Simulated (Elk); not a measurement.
# Turning relativity up and down in W (bcc type)

```
CELL_PARAMETERS angstrom
-1.56764 1.56764 1.56764
1.56764 -1.56764 1.56764
1.56764 1.56764 -1.56764
ATOMIC_POSITIONS crystal
W 0.00000 0.00000 0.00000
```

The cell is held at a set volume and isn't relaxed, so it needn't be at zero pressure.

Computed with Elk 11.2.3 (with local patches); functional LDA, scalar-relativistic. Settings: a Γ-centred 17×17×17 k mesh, Fermi–Dirac smearing of 0.082 eV, R·Kmax = 7.5, lmax = 8, sphere radii W 2.44 bohr, no spin polarisation. Methods: all-electron APW+lo with Dirac cores.

Spin–orbit coupling is left out of the bands (the Dirac cores keep it), which matters for the heavy atoms. Elk's basis wasn't converged run by run.

The speed of light is multiplied by the factor in the first column at a fixed cell: 100 is the non-relativistic limit, and factors under 1 make relativity stronger than in nature. Core levels are depths below the Fermi level (valence top where gapped); d and s states are counted within 12 eV under the Fermi level.

```json
{"c/c0": "0.85", "N(EF), interpolated DOS (states/eV/atom)": "0.38", "W 4s (eV)": "609.0", "W 4p splitting (eV)": "104.30", "centre of filled d (eV)": "-3.18", "filled s in the sphere (e)": "?", "sphere electrons − Z, W": "-2.089"}
{"c/c0": "1", "N(EF), interpolated DOS (states/eV/atom)": "0.43", "W 4s (eV)": "562.4", "W 4p splitting (eV)": "67.95", "centre of filled d (eV)": "-3.16", "filled s in the sphere (e)": "0.39", "sphere electrons − Z, W": "-2.068"}
{"c/c0": "1.15", "N(EF), interpolated DOS (states/eV/atom)": "0.46", "W 4s (eV)": "536.8", "W 4p splitting (eV)": "48.35", "centre of filled d (eV)": "-3.15", "filled s in the sphere (e)": "0.36", "sphere electrons − Z, W": "-2.051"}
{"c/c0": "3", "N(EF), interpolated DOS (states/eV/atom)": "0.59", "W 4s (eV)": "480.0", "W 4p splitting (eV)": "6.13", "centre of filled d (eV)": "-3.15", "filled s in the sphere (e)": "0.30", "sphere electrons − Z, W": "-1.996"}
{"c/c0": "100", "N(EF), interpolated DOS (states/eV/atom)": "0.61", "W 4s (eV)": "471.5", "W 4p splitting (eV)": "0.01", "centre of filled d (eV)": "-3.15", "filled s in the sphere (e)": "0.29", "sphere electrons − Z, W": "-1.984"}
```

Q: Fill in "filled s in the sphere (e)" for the row "0.85".

A: 0.45.

Timing: 5 timed runs behind this took 32 to 33 s of wall time each (median 32 s), on one thread of Arm Neoverse V1. Launch command: `OMP_NUM_THREADS=1 elk`. The hosts were shared with other jobs.
